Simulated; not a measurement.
Here is an unrelaxed guess for Al3Fe.

```
Al Fe
1.0
     3.05291    0.00000    0.00000
     0.00000    3.05291    0.00000
     0.00000    0.00000    6.63269
Al Fe
3 1
Direct
  0.00000 0.00000 0.50000
  0.50000 0.50000 0.86104
  0.50000 0.50000 0.13896
  0.00000 0.00000 0.00000
```

Theory: DFT PBE, scalar-relativistic, plane waves, PAW. Settings: cutoff 420 eV, Γ-centred mesh 6×6×4 on the computed 4-atom cell, Gaussian smearing of 0.10 eV; collinear spin from starting moments 0.0 0.0 0.0 4.0 μB.

Energies over the elements count from the elements' standard structures at the same level, with no fitted energy shifts.

**Question.** What does a single point on this coarse mesh give?

**Answer.** The pressure is 19.9 GPa (the mean over three directions, positive in compression), the largest force is 14.64 eV/Å, and the energy is +0.94 eV/atom against the elements. The shortest distance is 1.84 Å.

**Question.** Is it a good guess?

**Answer.** A poor one: relaxing gains about 1.1 eV/atom (the start's value is from the coarse mesh, so the gain is rough) in 18 ionic steps and ends at −0.16 eV/atom on the finer mesh. The symmetry stays P4/mmm (No. 123). The volume per atom shrinks by 11.9 %, from 15.5 to 13.6 Å³. The shortest distance goes from 1.84 Å (Al–Al) to 2.54 Å (Al–Fe). The ratio c/a of the conventional cell changes by a factor of 0.85. Conventional cell: a = 3.094 Å, c = 5.687 Å. Al on a site of symmetry 4/mmm has 8 Al at 2.69 Å, 2 Fe at 2.84 Å and 4 Al at 3.09 Å; Al on a site of symmetry 4mm has 4 Fe at 2.54 Å, 5 Al at 2.56–2.69 Å and 5 Al at 3.09–3.13 Å; Fe has 8 Al at 2.54 Å, 2 Al at 2.84 Å and 4 Fe at 3.09 Å.

The last run used a 16×16×8 mesh (in the run's order of axes) for its 4-atom cell and Gaussian smearing of 0.10 eV. Trial moments died out on the coarse mesh, so the last step has no spin; another magnetic start might hold. The relaxation can't lower the symmetry of the start, and the grade says only how near the guess is to its own end. Symmetry constrained the relaxation, so the result can be a saddle point. Another cell of Al3Fe relaxed alike, in Pmma, lies 43 meV/atom lower, so this cell isn't the stable form at this level.

Wall time of the runs, where recorded: PBE single point (4 atoms), 14 s; PBE cell relaxation (3 runs, 4 to 8 atoms), 1.9 to 4.6 min each. They ran on one thread of Intel Xeon at 2.5 GHz (Skylake/Cascade Lake). Launch command: `dft run input.yaml --threads 1 --pin off --max-ram 2560MiB --backend cpu --events-out ev --progress --plain --runs-dir out`. Each time covers all that its run computed. The hosts were shared, so the times are rough. The program was a development build.
